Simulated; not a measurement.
Bands of TiTe

```
Ti Te
1.0
     0.00000    3.12512    3.12512
     3.12512    0.00000    3.12512
     3.12512    3.12512    0.00000
Ti Te
1 1
Direct
  0.00000 0.00000 0.00000
  0.25000 0.25000 0.25000
```

Atom numbers follow the list: Ti1, Te2.

The structure comes from a relaxation in the same program, started in the zincblende type, and has space group F-43m. Whether it is a known phase or the ground state wasn't checked.

These are results of DFT, PBE, all-electron LAPW, Dirac equation with spin-orbit coupling, not measurements.

Settings: a Γ-centred 10×10×10 k mesh, Fermi–Dirac smearing of 0.03 eV, basis error target 0.25 meV/atom, no spin polarisation.

Points in fractions of the reciprocal vectors of this cell: Γ (0, 0, 0), X (-0.5, -0.5, 0), U (-0.375, -0.375, 0.25), K (-0.375, 0, 0.375), L (0, 0, 0.5), W (-0.5, -0.25, 0.25). The path joins them by straight lines in the order Γ–X–U–K–Γ–L–W–X; legs that retrace an earlier one aren't tabulated. Energies are in eV from the Fermi level.

Problem. List the levels at U between -20 and 0.5 eV.

Solution. -11.63, -11.62, -4.73, -4.69, -3.93, -3.90, -3.09 (×2), -0.65 (×2), 0.18 (×2), 0.20, 0.22.

Problem. List the levels at L between -20 and 0.5 eV.

Solution. -11.82 (×2), -5.06 (×2), -3.35 (×2), -2.96 (×2), 0.18 (×2), 0.23 (×4).

Problem. List the levels at Γ between -20 and 0.5 eV.

Solution. -12.45 (×2), -3.69 (×2), -3.09 (×4), 0.10 (×4).

Problem. What is the band gap?

Solution. None at this level of theory (metallic, semimetallic, or a small gap that the functional closes).

Cost: the run behind this (2 atoms in its input) took 1.7 min on one thread (processor not recorded). The program was a development build.
